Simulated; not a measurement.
**Equation of state of cadmium, omega (AlB2-type)**

The calculation used an electronic-structure code, DFT, BLYP, plane waves (420 eV) with PAW, scalar-relativistic. (PAW data from PBE, frozen cores regenerated.)

The cell is scaled uniformly from the relaxed one, with fractional coordinates and shape fixed. Energies are extrapolated to zero smearing, pressures are those at the given smearing. Magnetic state: spin not included.

```
V (Å³/atom)  E − E₀ (meV/atom)  P (GPa)
     25.069               23.4     2.57
     26.209                9.4     1.41
     27.348                2.3     0.59
     28.488                0.0     0.02
     29.627                1.1    -0.37
     30.767                4.4    -0.62
     31.907                9.0    -0.77
```

Q: Fit a third-order Birch-Murnaghan equation.

A: V₀ = 28.62 Å³/atom, B₀ = 11.1 GPa, B₀′ = 8.9.

Timing: 7 timed runs behind this (BLYP equation of state; inputs of 3 atoms) took 3.8 to 5.4 s of wall time each (median 4 s), on 2 threads of Intel Xeon Platinum 8259CL (Skylake/Cascade Lake). The hosts were shared with other jobs. The program was a development build.
